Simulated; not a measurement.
A trial cell of GaB2As2, before relaxation:

```cif
data_structure
_symmetry_space_group_name_H-M 'P-4m2'
_symmetry_Int_Tables_number 115
_cell_length_a 4.3357
_cell_length_b 4.3357
_cell_length_c 4.8415
_cell_angle_alpha 90.000
_cell_angle_beta 90.000
_cell_angle_gamma 90.000
_cell_volume 91.01
loop_
_atom_site_label
_atom_site_type_symbol
_atom_site_symmetry_multiplicity
_atom_site_Wyckoff_symbol
_atom_site_fract_x
_atom_site_fract_y
_atom_site_fract_z
_atom_site_occupancy
Ga1 Ga 1 d 0.00000 0.00000 0.50000 1
B1 B 2 g 0.00000 0.50000 0.10071 1
As1 As 2 g 0.00000 0.50000 0.56957 1
```

Computed with DFT PBE, scalar-relativistic, plane waves, PAW. Cutoff 420 eV, Gaussian smearing, Γ-centred meshes. Cell and atoms relax first on a coarse mesh and then on a finer one. In between, the cell is made exact in the group found at 0.06 Å. In metals the finer mesh still leaves noise of several meV/atom or more. The steps can't lower the symmetry of their start. No spin polarisation.

A guess keeps its type if space group and coordination stay and the shape of the cell changes little (axis ratios within about 15 %, angles within 6°); the volume may change.

Task: Does this structure survive the relaxation?

Result: It doesn't keep its type. The symmetry goes from P-4m2 (No. 115) to P4/mmm (No. 123). The volume per atom shrinks by 13.2 %, from 18.2 to 15.8 Å³. The shortest distance goes from 2.19 Å (Ga–As) to 2.09 Å (Ga–B). Counting neighbours within 15 % of an atom's shortest distance, the start has As 3, B 2, Ga 4 and the end As 2, B 4, Ga 4. In detail, at the end Ga is surrounded by 4 B at 2.09 Å; around B lie 2 Ga at 2.09 Å and 2 As at 2.27 Å; around As lie 2 B at 2.27 Å.

Space group P4/mmm (No. 123). a = 4.171 Å, b = 4.171 Å, c = 4.540 Å, α = 90.00°, β = 90.00°, γ = 90.00°
| atom | site | symmetry | x | y | z |
| --- | --- | --- | --- | --- | --- |
| Ga | 1b | 4/mmm | 0.0000 | 0.0000 | 0.5000 |
| B | 2e | mmm. | 0.0000 | 0.5000 | 0.5000 |
| As | 2f | mmm. | 0.0000 | 0.5000 | 0.0000 |

Energies over the elements count from the elements' standard structures at the same level, with no fitted energy shifts.

Task: At what energy does it end?

Result: +0.99 eV/atom. It can't be a ground state, since the elements alone are lower.

The last run used a 10×10×8 mesh (in the run's order of axes) for its 5-atom cell and Gaussian smearing of 0.10 eV. An odd number of electrons in the primitive cell allows no gap without spin; a larger cell or a magnetic state could open one. The cell is a metal run without spin; a magnetic state may lie lower. The reference form of As is held partly by dispersion forces, which this level lacks. A structure relaxed within its symmetry needn't be a true minimum. Another cell of GaB2As2 relaxed alike, in P-3m1, lies 0.62 eV/atom lower, so this cell isn't the stable form at this level.

Wall time of the runs with 5 atoms in the input, where recorded: PBE single point, 7.6 s; PBE cell relaxation (4 runs), 95 s to 7.8 min each. They ran on one thread of Intel Xeon at 2.5 GHz (Skylake/Cascade Lake). Launch command: `dft run input.yaml --threads 1 --pin off --max-ram 2560MiB --backend cpu --events-out ev --progress --plain --runs-dir out`. Each time covers all that its run computed. The hosts were shared with other jobs. The program was a development build.
